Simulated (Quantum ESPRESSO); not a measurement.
# AlP in Quantum ESPRESSO: the effect of functional

Crystal: AlP.

```xyz
2
Lattice="0.0000 2.8213 2.8213 2.8213 0.0000 2.8213 2.8213 2.8213 0.0000" Properties=species:S:1:pos:R:3 pbc="T T T"
Al    2.8213    2.8213    2.8213
P     0.0000    0.0000    0.0000
```

The cell was built by a generator and needn't be a form met in nature.

Alike in all runs:

| Property | Result |
| --- | --- |
| Program | Quantum ESPRESSO 7.5 |
| Task | phonons |
| Cutoff | 612 eV |
| Density cutoff | 4898 eV |
| k mesh | 6 × 6 × 6, shifted |
| Occupations | fermi-dirac, width 0.05 eV |
| Spin | no spin polarisation |

Each run relaxes the cell or the atoms first.

```tsv
functional	potentials or basis	relaxed volume (Å³/atom)	highest phonon frequency (cm⁻¹)
LDA	GBRV 1.5 LDA	15.66	246
PBEsol	GBRV 1.5 PBEsol	15.93	244
WC	GBRV 1.5 PBE	16.03	236
AM05	GBRV 1.5 PBE	15.88	251
revPBE	GBRV 1.5 PBE	?	?
vdW-DF-cx	GBRV 1.5 PBE	16.10	236
```

Question: What does the run with functional revPBE give?

Answer: Relaxed volume 16.44 Å³/atom; highest phonon frequency 215 cm⁻¹.

Caveats: the mesh is thin for the phonons of a metal; the volume moved by over 15 % at a fixed basis, so the end points are rough; the potentials were made for another functional, which shifts forces and pressure (some runs).

Runs at the PBE level aren't shown here.

Wall times: revPBE phonon run, 1.8 min; WC phonon run, 1.9 min; PBEsol phonon run, 1.9 min; AM05 phonon run, 1.9 min; LDA phonon run, 1.9 min; vdW-DF-cx phonon run, 6 min. They ran on one thread of Arm Neoverse V2. The times give a sense of scale, and aren't a controlled comparison. The hosts were shared with other jobs.
